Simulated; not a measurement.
**Which functional gives which lattice for EuN?**

Starting cell:

```cif
data_structure
_symmetry_space_group_name_H-M 'P 1'
_symmetry_Int_Tables_number 1
_cell_length_a 3.5454
_cell_length_b 3.5454
_cell_length_c 3.5454
_cell_angle_alpha 60.000
_cell_angle_beta 60.000
_cell_angle_gamma 60.000
_cell_volume 31.51
loop_
_atom_site_label
_atom_site_type_symbol
_atom_site_fract_x
_atom_site_fract_y
_atom_site_fract_z
_atom_site_occupancy
Eu1 Eu 0.50000 0.50000 0.50000 1
N1 N 0.00000 0.00000 0.00000 1
```

Plane waves and PAW, scalar-relativistic (no spin–orbit coupling), 8×8×8 k-mesh. Spin-polarised, started with parallel moments of up to 6.5 μB. In the setting of the table the starting cell (space group Fm-3m) has 3.545 × 3.545 × 3.545 Å, angles 60.0 / 60.0 / 60.0°. Each functional was followed to zero pressure by scaling the cell, shape and atoms held, then fitted over four more volumes within ±4 % of it.

Q: What cell, stiffness and gap does each give?

A: 
| functional | V0 (Å³/atom) | cell | B0 (GPa) | B′ from the pressures | gap on the mesh | largest moment in an atom's sphere (μB) | cutoff (eV) |
| --- | --- | --- | --- | --- | --- | --- | --- |
| PBE + D3(BJ) +U (Eu: 6.0 eV) | 15.55 | 3.530 × 3.530 × 3.530 Å, angles 60.0 / 60.0 / 60.0° | 150 | 4.7 | zero (metallic on this mesh) | 5.95 | 420 |
| r2SCAN + D4 +U (Eu: 4.0 eV) | 15.68 | 3.540 × 3.540 × 3.540 Å, angles 60.0 / 60.0 / 60.0° | 153 | 4.4 | zero (metallic on this mesh) | 5.99 | 500 |
| revPBE +U (Eu: 6.0 eV) | 16.20 | 3.578 × 3.578 × 3.578 Å, angles 60.0 / 60.0 / 60.0° | 131 | 5.1 | zero (metallic on this mesh) | 5.97 | 420 |
| revPBE + D3(BJ) +U (Eu: 6.0 eV) | 15.51 | 3.527 × 3.527 × 3.527 Å, angles 60.0 / 60.0 / 60.0° | 148 | 4.8 | zero (metallic on this mesh) | 5.95 | 420 |
| r2SCAN + rVV10 +U (Eu: 4.0 eV) | 15.64 | 3.537 × 3.537 × 3.537 Å, angles 60.0 / 60.0 / 60.0° | 154 | 4.0 | zero (metallic on this mesh) | 5.99 | 500 |

The volumes span 4.5 %, from revPBE + D3(BJ) +U (Eu: 6.0 eV) to revPBE +U (Eu: 6.0 eV). The stiffness doesn't follow the volume steadily: stiffest r2SCAN + rVV10 +U (Eu: 4.0 eV) (154 GPa at 15.64 Å³/atom), softest revPBE +U (Eu: 6.0 eV) (131 GPa at 16.20 Å³/atom), yet r2SCAN + rVV10 +U (Eu: 4.0 eV) is stiffer than revPBE + D3(BJ) +U (Eu: 6.0 eV) in a larger cell (154 against 148 GPa). The zeros are band overlaps of 0.41 to 0.49 eV, small enough to be the functionals' gap error. Adding D3(BJ) to revPBE pulls the cell in by 4.3 %.

Caveats: Eu is near f⁶ here, whose spin and orbital moments cancel in the real ion, so without spin–orbit coupling the moment is an artefact and gaps rest on a doubtful state; filled bands differ between k-points; not tested for a lower state; only parallel moments were run, and the real order may differ; state of the open shells carried from another run; the cell was built on a prototype listed for this compound, which may not be its ambient form.

Points behind the fit for r2SCAN + rVV10 +U (Eu: 4.0 eV):

```
V (Å³/atom)  E − Emin (meV/atom)  P (GPa)
     15.015                13.02     6.83
     15.328                 3.20     3.27
     15.641                 0.00     0.02
     15.954                 2.88    -2.92
     16.267                11.21    -5.54
```

Time and hardware: 32 of the runs behind this (inputs of 2 atoms) took 2.8 to 17 s of wall time each (median 4.7 s), on 4 threads of Arm Neoverse N1. Among them: revPBE+U single point (6 runs), 3.5 to 5.2 s each; PBE+U single point (2 runs), 3.5 to 11 s each. Launch command: `dft run input.yaml --threads 4 --pin off --max-ram 6144MiB --backend cpu --events-out ev --progress --plain --runs-dir out`. Each time covers all that its run computed. The hosts were shared with other jobs. The program was a development build.
